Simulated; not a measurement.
# Two states of Mn2Ga2S5

```yaml
crystal:
  lattice:
    - [3.67233, 0.00000, 0.00000]
    - [-1.83617, 3.18033, 0.00000]
    - [-1.83617, 1.06011, 14.71157]
  atoms:
    - { symbol: S, position: [0.60700, 0.39300, 0.82100] }
    - { symbol: S, position: [0.46900, 0.53100, 0.40700] }
    - { symbol: S, position: [0.74400, 0.25600, 0.23200] }
    - { symbol: S, position: [0.00500, 0.99500, 0.01500] }
    - { symbol: S, position: [0.86800, 0.13200, 0.60400] }
    - { symbol: Ga, position: [0.10600, 0.89400, 0.31800] }
    - { symbol: Ga, position: [0.92100, 0.07900, 0.76300] }
    - { symbol: Mn, position: [0.69100, 0.30900, 0.07300] }
    - { symbol: Mn, position: [0.52100, 0.47900, 0.56300] }
```

Level: PBE; 420 eV; 6×6×6 Γ-centred mesh; fermi-dirac occupations (width 0.1 eV); the program, fixed geometry.

State A: Mn8 up, Mn9 up (collinear spin). State B: Mn8 up, Mn9 down (collinear spin).

Task: Which state is lower, and how do they differ?

Result: State B is lower by 2.2 meV an atom at zero smearing. So small a gap isn't resolved on this mesh where a state is a metal.

| state | free energy (meV/atom) | largest moment in a small sphere (μB) | net moment (μB/cell) | gap on mesh (eV) | pressure (GPa) | largest force (eV/Å) |
| --- | --- | --- | --- | --- | --- | --- |
| A | 2.0 | 3.64 | 8.53 | metal | 6.4 | 1.27 |
| B | 0.0 | 3.66 | 0.41 | metal | 6.4 | 1.26 |

Origin: a known structure type with other elements, at an estimated volume, so it need not be a known compound. Caveats: semilocal functionals often miss the gap of such magnets; the k mesh is coarse if the cell is a metal.

Run times: of two timed runs behind this (inputs of 9 atoms), the shorter needed 93 s of wall time and the longer 2.1 min, on 2 threads (processor not recorded). The program was a development build.
